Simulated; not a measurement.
# HgSe: a single-point run

The task is a single-point run on HgSe. The structure is shown as the input types it. The cell is built on a prototype (rocksalt) and needn't be the phase found in nature.

Method: density functional or hybrid calculation with the settings of its input, plane waves (as first typed).

5 further runs of the same task are left out: 5 that didn't finish.

## (1) The system as given

The structure is cubic, space group Fm-3m (No. 225). The conventional cell has a = 5.739 Å, b = 5.739 Å, c = 5.739 Å, α = 90.00°, β = 90.00°, γ = 90.00°. Hg (site symmetry m-3m) is surrounded by 6 Se at 2.87 Å. Se (site symmetry m-3m) is surrounded by 6 Hg at 2.87 Å.

As a file:

```
Hg Se
1.0
     0.00000    2.86932    2.86932
     2.86932    0.00000    2.86932
     2.86932    2.86932    0.00000
Hg Se
1 1
Direct
  0.00000 0.00000 0.00000
  0.50000 0.50000 0.50000
```

## (2) The run

File input.yaml:

```yaml
crystal:
  lattice:
    - [0.0, 2.8693166983, 2.8693166983]
    - [2.8693166983, 0.0, 2.8693166983]
    - [2.8693166983, 2.8693166983, 0.0]
  atoms:
    - { symbol: Hg, position: [0.0, 0.0, 0.0] }
    - { symbol: Se, position: [0.5, 0.5, 0.5] }
kpoints:
  mp_grid: { grid: [6, 6, 6] }
hamiltonian:
  xc: pbesol
scf:
  occupations: { method: fermi_dirac, width: 0.02 }
  n_extra_bands: 4
  convergence: { dr2_threshold: 1.0e-20 }
  max_iter: 81
output:
  forces: true
  stress: true
  eigenvalues: true
```

Command:

```console
$ dft run input.yaml --threads 4 --pin off --max-ram 3686MiB --backend cpu --events-out ev --progress --plain --runs-dir out
```

What happens when this is run?

This run ends as converged. That alone doesn't make the input a sound one.

The suspect setting: scf.convergence.dr2_threshold is 1.0e-20. What could go wrong: threshold needlessly tight. Once met, so tight a threshold does no harm; it costs cycles.

The test: delete scf.convergence.dr2_threshold (the default then holds).

Time and hardware: of two timed runs behind this (inputs of 2 atoms), the shorter needed 3.5 s of wall time and the longer 4.1 s, on 4 threads (processor not recorded). Among them: PBEsol single point, 3.5 s. The program was a development build.
